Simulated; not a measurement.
## Field gradients at the nuclei in SeO₂

The cell is a COD entry, ions relaxed with PBE at fixed cell.

```
CELL_PARAMETERS angstrom
5.07100 0.00000 0.00000
0.00000 4.48320 0.00000
0.00000 0.00000 14.96720
ATOMIC_POSITIONS crystal
Se 0.50000 0.03920 0.00358
Se 0.50000 0.96080 0.50358
Se 0.50000 0.51083 0.25155
Se 0.50000 0.48917 0.75155
Se 0.00000 0.09821 0.69062
Se 0.00000 0.90179 0.19062
Se 0.00000 0.34153 0.43868
Se 0.00000 0.65847 0.93868
O 0.50000 0.59987 0.48533
O 0.50000 0.40013 0.98533
O 0.24994 0.61824 0.17048
O 0.75006 0.38176 0.67048
O 0.75006 0.61824 0.17048
O 0.24994 0.38176 0.67048
O 0.00000 0.47482 0.33617
O 0.00000 0.52518 0.83617
O 0.00000 0.03904 0.08864
O 0.00000 0.96096 0.58864
O 0.25100 0.05811 0.42022
O 0.74900 0.94189 0.92022
O 0.74900 0.05811 0.42022
O 0.25100 0.94189 0.92022
O 0.50000 0.15317 0.22753
O 0.50000 0.84683 0.72753
```

Atoms are numbered from 1 in the order listed; like atoms form one site, named after its first atom.

Computed with an electronic-structure code: DFT, r2SCAN, plane waves and PAW, scalar-relativistic, 500 eV cutoff, Γ-centred 5×5×2 k-points, Fermi–Dirac smearing 0.02 eV.

C_Q = eQV_zz/h, which is 24.18 MHz for Q = 1 b and V_zz = 10²¹ V/m²; η = (V_xx − V_yy)/V_zz. Directions are in the Cartesian axes of the cell vectors above, for the atom listed; none is given where the gradient is under 0.02 or η is above 0.95.

```tsv
site	first atom	first shell	V_zz (10²¹ V/m²)	η	direction of V_zz (x, y, z)
Se1	1	3 O at 1.64–1.83 Å	-39.0	0.24	0.00 -0.70 0.72
Se3	3	3 O at 1.64–1.82 Å	-39.1	0.25	0.00 0.66 0.75
Se5	5	3 O at 1.65–1.82 Å	-39.3	0.23	0.00 -0.25 0.97
Se7	7	3 O at 1.65–1.82 Å	-38.7	0.25	0.00 0.27 0.96
O9	9	1 Se at 1.64 Å	14.23	0.30	0.00 0.99 0.15
O11	11	2 Se at 1.82 Å, angle 124°	14.99	0.99	–
O15	15	1 Se at 1.65 Å	14.34	0.32	0.00 -0.38 0.92
O17	17	1 Se at 1.65 Å	14.43	0.25	0.00 -0.36 0.93
O19	19	2 Se at 1.82–1.83 Å, angle 123°	-14.86	1.00	–
O23	23	1 Se at 1.64 Å	14.52	0.29	0.00 0.98 0.21
```

At O9, O15, O17 and O23 V_zz points along its bond to Se (within 2°) in each case.

The largest force is 0.9 eV/Å, so the atoms aren't at the calculated equilibrium and relaxing them would move these values. The database entry as given showed forces above 3 eV/Å or a pressure above 30 GPa, though relaxing it moves no atom far. Where η is near 1 the sign of V_zz means little.

Timing: the run behind this (24 atoms in its input) took 4.7 min (wall time) on one thread of Arm Neoverse V2. Launch command: `dft run input.yaml --threads 1 --pin off --max-ram 3072MiB --backend cpu --events-out ev --progress --plain --runs-dir out`. The host was shared, so the time is rough. The program was a development build.
